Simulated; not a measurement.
Computed with DFT PBE, scalar-relativistic, plane waves, PAW, and for the lanthanide a 4f-in-core norm-conserving potential. All cells share a 690 eV cutoff and Γ-centred k meshes spaced at most about 0.3 Å⁻¹ (about 0.25 or finer for metals, 2π included). No spin polarisation.

These are static total energies at zero pressure.

Question: Order these relaxed structures of SrSmBr4 by energy, lowest first, with the energy over the lowest of them.
A.

```
Sr Sm Br
1.0
     3.71824    0.00000    0.00000
     0.00000    3.71824    0.00000
     0.00000    0.00000   14.75909
Sr Sm Br
1 1 4
Cartesian
  1.8591 1.8591 7.3795
  0.0000 0.0000 0.0000
  0.0000 0.0000 9.1412
  1.8591 1.8591 1.6965
  1.8591 1.8591 13.0626
  0.0000 0.0000 5.6178
```

B.

```
Sr Sm Br
1.0
     8.80428    0.00000    0.00000
    -4.40214    7.62473    0.00000
     0.00000    0.00000    3.92987
Sr Sm Br
1 1 4
Cartesian
  4.4021 2.5416 0.0000
  0.0000 0.0000 0.0000
  0.0000 5.0832 0.0000
  2.5690 6.5663 1.9649
  -2.5690 6.5663 1.9649
  0.0000 2.1168 1.9649
```

Answer: A (0 meV/atom), B (655 meV/atom). Forms: A P4/mmm; B P-6m2. Counting Br atoms around Sm and Sr (those within 1.25 times the shortest such distance or 1.15 times the sum of covalent radii, 1.27 where that leaves under three; the shortest distance is added where it exceeds 1.18 times the sum of covalent radii): A has Sr 8, Sm 8; B has Sr 15 from 4.8 Å, Sm 6. Both come from invented guesses.

Weakly bound directions are ill-defined at this level, which has no dispersion term (P4/mmm), and this can change margins and order among such cells. In P4/mmm, P-6m2 an odd number of valence electrons (the lanthanide is held trivalent, its 4f shell in the core) allows no gap without spin; another valence of the lanthanide, a larger cell or a magnetic state could open one. Cells relaxed within their symmetry can be saddle points. Some candidate types were left out of the draw beforehand, so a known form may be missing.

The lanthanide is trivalent by construction, without f bands, f moments or other valences.
